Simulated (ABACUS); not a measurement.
# TiAs (P4/mmm) in ABACUS: reference runs

Aim: a first look at TiAs with PBE, on the cell as given.

All numbers are computed with ABACUS 3.10.1; they aren't measurements. Logs are shortened: lines on timing, memory, paths and dates and some standing lists are left out, and cuts for length are marked.

## Step 1: The structure

It takes space group P4/mmm (No. 123, tetragonal). Conventional cell: a = 3.586 Å, b = 3.586 Å, c = 2.809 Å, α = 90.00°, β = 90.00°, γ = 90.00°. Ti (site symmetry 4/mmm) is surrounded by 4 As at 2.54 Å and 2 Ti at 2.81 Å. As (site symmetry 4/mmm) has 4 Ti at 2.54 Å and 2 As at 2.81 Å as nearest neighbours.

The cell was built by a generator and needn't be a form met in nature.

## Step 2: Single point, PBE

File INPUT:

```
INPUT_PARAMETERS
suffix              TiAs
calculation         scf
basis_type          pw
pseudo_dir          ./
symmetry            1
dft_functional      pbe
ecutwfc             84
pseudo_rcut         7
nspin               1
nbands              18
ks_solver           dav
smearing_method     fd
smearing_sigma      0.00367493
scf_thr             1e-08
scf_nmax            100
mixing_type         broyden
mixing_beta         0.7
cal_force           1
cal_stress          1
out_chg             1
out_pot             2
out_elf             1
```

File STRU:

```
ATOMIC_SPECIES
Ti 47.8670 Ti.upf
As 74.9216 As.upf

LATTICE_CONSTANT
1.8897261246

LATTICE_VECTORS
3.5863300000 0.0000000000 0.0000000000
0.0000000000 3.5863300000 0.0000000000
0.0000000000 0.0000000000 2.8093200000

ATOMIC_POSITIONS
Direct

Ti
0.0
1
0.0000000000 0.0000000000 0.0000000000 1 1 1

As
0.0
1
0.5000000000 0.5000000000 0.0000000000 1 1 1
```

File KPT:

```
K_POINTS
0
Gamma
8 8 9 0 0 0
```

Potentials or basis: PseudoDojo NC SR 0.4.1 PBE standard, plane waves.

On the command line:

```bash
$ OMP_NUM_THREADS=1 mpirun -np 4 abacus > log
```

running log:

```text
ABACUS v3.10.1

               Atomic-orbital Based Ab-initio Computation at UStc

 ------------------------------------------------------------------------------------

 READING GENERAL INFORMATION
                           global_out_dir = OUT.TiAs/
                           global_in_card = INPUT
                               pseudo_dir = ./
                              orbital_dir =
                                    DSIZE = 4
                                    GSIZE = 1

 READING UNITCELL INFORMATION
                                    ntype = 2
                  lattice constant (Bohr) = 1.88973
              lattice constant (Angstrom) = 1

 READING ATOM TYPE 1
                               atom label = Ti
                      L=0, number of zeta = 1
                      L=1, number of zeta = 1
                      L=2, number of zeta = 1
             number of atom for this type = 1

 READING ATOM TYPE 2
                               atom label = As
                      L=0, number of zeta = 1
                      L=1, number of zeta = 1
                      L=2, number of zeta = 1
             number of atom for this type = 1

                        TOTAL ATOM NUMBER = 2
DIRECT COORDINATES
    atom                   x                   y                   z     mag                  vx                  vy                  vz
taud_Ti1            0.0000000000        0.0000000000        0.0000000000  0.0000        0.0000000000        0.0000000000        0.0000000000
taud_As1            0.5000000000        0.5000000000        0.0000000000  0.0000        0.0000000000        0.0000000000        0.0000000000

                          Volume (Bohr^3) = 243.836
                             Volume (A^3) = 36.1328

 Lattice vectors: (Cartesian coordinate: in unit of a_0)
             +3.58633                  +0                  +0
                   +0            +3.58633                  +0
                   +0                  +0            +2.80932
 Reciprocal vectors: (Cartesian coordinate: in unit of 2 pi/a_0)
            +0.278837                  -0                  +0
                   -0           +0.278837                  -0
                   +0                  -0           +0.355958
 The esolver type has been set to : ksdft_pw

                PAO radial cut off (Bohr) = 7

 Read in pseudopotential file is Ti.upf
                     pseudopotential type = NC
          exchange-correlation functional = PBE
                 nonlocal core correction = 1
                        valence electrons = 12
                                     lmax = 2
                           number of zeta = 4
                     number of projectors = 6
                           L of projector = 0
[... 5 lines left out ...]
                PAO radial cut off (Bohr) = 7

 Read in pseudopotential file is As.upf
                     pseudopotential type = NC
          exchange-correlation functional = PBE
                 nonlocal core correction = 1
                        valence electrons = 15
                                     lmax = 2
                           number of zeta = 3
                     number of projectors = 6
                           L of projector = 0
                           L of projector = 0
                           L of projector = 1
                           L of projector = 1
                           L of projector = 2
                           L of projector = 2
     initial pseudo atomic orbital number = 19

 SETUP THE ELECTRONS NUMBER
            electron number of element Ti = 12
      total electron number of element Ti = 12
            electron number of element As = 15
      total electron number of element As = 15
            AUTOSET number of electrons:  = 27
                           occupied bands = 14
                                   NBANDS = 18
                                   NLOCAL = 18

%%%%%%%%%%%%%%%%%%%%%%%%%%%%%%%%%%%%%%%%%%%%%%%%%%%%%%%%%%%%%%%%%%%%%%%%%%%%%%%%%%%%%%%%%%%%%%%%%%%%%%%%%%
 Warning: the number of valence electrons in pseudopotential > 4 for Ti: [Ar] 3d2 4s2
 Warning: the number of valence electrons in pseudopotential > 5 for As: [Ar] 3d10 4s2 4p3
 Pseudopotentials with additional electrons can yield (more) accurate outcomes, but may be less efficient.
 If you're confident that your chosen pseudopotential is appropriate, you can safely ignore this warning.
%%%%%%%%%%%%%%%%%%%%%%%%%%%%%%%%%%%%%%%%%%%%%%%%%%%%%%%%%%%%%%%%%%%%%%%%%%%%%%%%%%%%%%%%%%%%%%%%%%%%%%%%%%

 SETUP THE PLANE WAVE BASIS
 energy cutoff for charge/potential (unit:Ry) = 336
            fft grid for charge/potential = [ 40, 40, 32 ]
                        fft grid division = [ 1, 1, 1 ]
        big fft grid for charge/potential = [ 40, 40, 32 ]
                                     nbxx = 12800
                                     nrxx = 12800

 SETUP PLANE WAVES FOR CHARGE/POTENTIAL
                    number of plane waves = 25239
                         number of sticks = 1225

 PARALLEL PW FOR CHARGE/POTENTIAL
     PROC   COLUMNS(POT)             PW
        1            306           6310
        2            307           6311
        3            306           6310
        4            306           6308
 --------------- sum -------------------
        4           1225          25239
                            number of |g| = 1428
                                  max |g| = 30.3714
                                  min |g| = 0.0777498

----------- Double Check Mixing Parameters Begin ------------
mixing_type: broyden
mixing_beta: 0.7
mixing_gg0: 1
mixing_gg0_min: 0.1
mixing_ndim: 8
----------- Double Check Mixing Parameters End ------------

 LATTICE VECTORS: (CARTESIAN COORDINATE: IN UNIT OF A0)
             +3.58633                  +0                  +0
                   +0            +3.58633                  +0
                   +0                  +0            +2.80932
                       right hand lattice = 1
                                   NORM_A = 3.58633
                                   NORM_B = 3.58633
                                   NORM_C = 2.80932
                           ALPHA (DEGREE) = 90
                           BETA  (DEGREE) = 90
                           GAMMA (DEGREE) = 90

 The lattice vectors have been changed (STRU_SIMPLE.cif)

(for optimal symmetric configuration:)
                             BRAVAIS TYPE = 5
                     BRAVAIS LATTICE NAME = 05. Tetrogonal P (simple)
                                    ibrav = 5
                                    IBRAV = 5
                                  BRAVAIS = SIMPLE TETROGONAL CELL
                       LATTICE CONSTANT A = 3.58633
                                C/A RATIO = 0.783341
Original cell was already a primitive cell.
                        ROTATION MATRICES = 16
              PURE POINT GROUP OPERATIONS = 16
                   SPACE GROUP OPERATIONS = 16
                              POINT GROUP = D_4h
               POINT GROUP IN SPACE GROUP = D_4h

 SETUP K-POINTS
                                    nspin = 1
                   Input type of k points = Monkhorst-Pack(Gamma)
                                   nkstot = 576
                       right hand lattice = 1
(for reciprocal lattice: )
                             BRAVAIS TYPE = 5
                     BRAVAIS LATTICE NAME = 05. Tetrogonal P (simple)
                                    ibrav = 5
                       right hand lattice = 1
(for k-lattice: )
                             BRAVAIS TYPE = 5
                     BRAVAIS LATTICE NAME = 05. Tetrogonal P (simple)
                                    ibrav = 5
                       right hand lattice = 1
                        ROTATION MATRICES = 16
                               nkstot_ibz = 75
K-POINTS REDUCTION ACCORDING TO SYMMETRY
     IBZ    DIRECT_X    DIRECT_Y    DIRECT_Z  WEIGHT  ibz2bz
       1  0.00000000  0.00000000  0.00000000  0.0017       0
       2  0.12500000  0.00000000  0.00000000  0.0069       1
       3  0.25000000  0.00000000  0.00000000  0.0069       2
       4  0.37500000  0.00000000  0.00000000  0.0069       3
       5  0.50000000  0.00000000  0.00000000  0.0035       4
       6  0.12500000  0.12500000  0.00000000  0.0069       9
[... 22 lines left out ...]
      29  0.50000000  0.37500000  0.11111111  0.0139      92
      30  0.50000000  0.50000000  0.11111111  0.0035     100
[... 45 further k points ...]

                               nkstot now = 75
[... K-POINTS DIRECT COORDINATES: 75 rows ...]

           k-point number in this process = 75
       minimum distributed K point number = 75
[... stars of the k points ...]

[... K-POINTS CARTESIAN COORDINATES: 75 rows ...]

[... K-POINTS DIRECT COORDINATES: 75 rows ...]

 SETUP PLANE WAVES FOR WAVE FUNCTIONS
     energy cutoff for wavefunc (unit:Ry) = 84
              fft grid for wave functions = [ 40, 40, 32 ]
                    number of plane waves = 4149
                         number of sticks = 365

 PARALLEL PW FOR WAVE FUNCTIONS
     PROC   COLUMNS(POT)             PW
        1             91           1037
        2             91           1037
        3             92           1038
        4             91           1037
 --------------- sum -------------------
        4            365           4149

 SETUP NONLOCAL PSEUDOPOTENTIALS IN PLANE WAVE BASIS
 Ti non-local projectors:
 projector 1 L=0
 projector 2 L=0
 projector 3 L=1
 projector 4 L=1
 projector 5 L=2
 projector 6 L=2
 As non-local projectors:
 projector 1 L=0
 projector 2 L=0
 projector 3 L=1
 projector 4 L=1
 projector 5 L=2
 projector 6 L=2
      TOTAL NUMBER OF NONLOCAL PROJECTORS = 36

 Init Non-Local PseudoPotential table :
 Init Non-Local-Pseudopotential done.

                                     npwx = 826

 Make real space PAO into reciprocal space.
       max mesh points in Pseudopotential = 701
     dq(describe PAO in reciprocal space) = 0.01
                                    max q = 1104

 number of pseudo atomic orbitals for Ti is 4
WARNING: norm of atomic wavefunction # 3 of atomic type Ti is 0.999499, renormalized
WARNING: norm of atomic wavefunction # 4 of atomic type Ti is 0.990412, renormalized

 number of pseudo atomic orbitals for As is 3
WARNING: norm of atomic wavefunction # 2 of atomic type As is 0.999979, renormalized
WARNING: norm of atomic wavefunction # 3 of atomic type As is 0.998412, renormalized

 -------------------------------------------
 SELF-CONSISTENT
 -------------------------------------------
                                 init_chg = atomic

 PW ALGORITHM --------------- ION=   1  ELEC=   1--------------------------------
 Notice: Threshold on eigenvalues was too large.
 hsover_error=0.27 > DRHO=0.0372689
 Origin diag ethr = 0.01
 New diag ethr = 0.000138033

 Density error is 0.0382329050039
                          Error Threshold = 0.000138032884561
----------------------------------------------------------
     Energy           Rydberg                 eV
----------------------------------------------------------
 E_KohnSham     -330.8698314615      -4501.7150041755
 E_Harris       -331.9367268972      -4516.2308612724
 E_Fermi        0.9959352523         13.5503942708
----------------------------------------------------------
[... 63 lines left out ...]
 Density error is 2.90720743588e-09
                          Error Threshold = 1.90287964173e-10
----------------------------------------------------------
     Energy           Rydberg                 eV
----------------------------------------------------------
 E_KohnSham     -330.8774734597      -4501.8189788962
 E_KS(sigma->0) -330.8767472545      -4501.8090983677
 E_Harris       -330.8773250406      -4501.8169595502
 E_band         -26.0197038240       -354.0162322786
 E_one_elec     -138.7633620214      -1887.9723971274
 E_Hartree      82.2507016959        1119.0782075631
 E_xc           -65.1048613108       -885.7970813273
 E_Ewald        -209.2584994131      -2847.1079469476
 E_entropy(-TS) -0.0014524104        -0.0197610571
 E_descf        0.0000000000         0.0000000000
 E_exx          0.0000000000         0.0000000000
 E_Fermi        0.9822374394         13.3640259647
----------------------------------------------------------

 charge density convergence is achieved
 final etot is -4501.8189789 eV
 EFERMI = 13.364025965 eV
The vacuum level is 14.673819748 eV

 STATE ENERGY(eV) AND OCCUPATIONS    NSPIN == 1
 1/75 kpoint (Cartesian) = 0.0000 0.0000 0.0000 (788 pws)
       1       -43.8035     0.00347222
       2       -22.5450     0.00347222
       3       -22.4473     0.00347222
       4       -22.4473     0.00347222
       5       -22.3805     0.00347222
       6       -22.3483     0.00347222
[... 10 lines left out ...]
      17        15.4744    1.62377e-21
      18        16.7758    8.06630e-33
[... 83 lines left out ...]
       2       -22.5468      0.0138889
       3       -22.4477      0.0138889
       4       -22.4474      0.0138889
       5       -22.3873      0.0138889
       6       -22.3473      0.0138889
[... 10 lines left out ...]
      17        15.4263    1.69679e-20
      18        18.0708    1.81921e-43

[... levels at 69 further k points ...]

------------------------------------------------------------------------------------------
 TOTAL-FORCE (eV/Angstrom)
------------------------------------------------------------------------------------------
                       Ti1         0.0000000000         0.0000000000         0.0000000000
                       As1         0.0000000000         0.0000000000         0.0000000000
------------------------------------------------------------------------------------------

----------------------------------------------------------------
 TOTAL-STRESS (KBAR)
----------------------------------------------------------------
        42.4788974081         0.0000000000         0.0000000000
         0.0000000000        42.4788974081        -0.0000000000
         0.0000000000        -0.0000000000        65.4669263231
----------------------------------------------------------------
 TOTAL-PRESSURE: 50.141574 KBAR

 --------------------------------------------
 !FINAL_ETOT_IS -4501.8189788961835802 eV
 --------------------------------------------
```

It took 23 s on 4 MPI ranks of Intel Xeon Platinum 8488C (Sapphire Rapids), shared host; peak memory 0.28 GiB.

Results:

| Item | Value |
| --- | --- |
| Free energy | -4501.8190 eV |
| Pressure | 5.0 GPa |
| Band gap on the k mesh | none (metal or under the smearing width) |
